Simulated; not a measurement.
Method: DFT PBE, scalar-relativistic, plane waves, PAW. Settings: cutoff 420 eV, Γ-centred meshes spaced at most about 0.3 Å⁻¹, and about 0.25 Å⁻¹ or finer for metals (2π included), Gaussian smearing. No spin polarisation.

These are static total energies at zero pressure.

Problem. Order these relaxed structures of Ta₃Ti by energy, lowest first, with the energy over the lowest of them.
A.

```
CELL_PARAMETERS angstrom
4.19054 0.00000 0.00000
0.00000 4.19054 0.00000
0.00000 0.00000 4.19054
ATOMIC_POSITIONS crystal
Ti 0.00000 0.00000 0.00000
Ta 0.50000 0.00000 0.50000
Ta 0.00000 0.50000 0.50000
Ta 0.50000 0.50000 0.00000
```

B.

```
CELL_PARAMETERS angstrom
0.00000 3.30021 3.30021
3.30021 0.00000 3.30021
3.30021 3.30021 0.00000
ATOMIC_POSITIONS crystal
Ti 0.00000 0.00000 0.00000
Ta 0.50000 0.50000 0.50000
Ta 0.25000 0.25000 0.25000
Ta 0.75000 0.75000 0.75000
```

Solution. B (0 meV/atom), A (135 meV/atom). Forms: B BiF3 (D0_3) type, Fm-3m; A Cu3Au (L1_2) type, Pm-3m. Counting all near atoms (those within 1.25 times the shortest distance at each site; a plus sign parts nearer from farther groups): B has Ta 8+6, Ti 8+6; A has Ta 12, Ti 12. Both come from invented guesses. The lowest form computed isn't among them: it has the A15 type, space group Pm-3n (No. 223), 18.2 Å³/atom and lies 17 meV/atom below the best shown. Even the lowest of the cells shown lies +0.05 eV/atom against the elements.

Spin–orbit coupling, which can matter for Ta, is left out. Cells relaxed within their symmetry can be saddle points. Some candidate types were left out of the draw beforehand, so a known form may be missing.
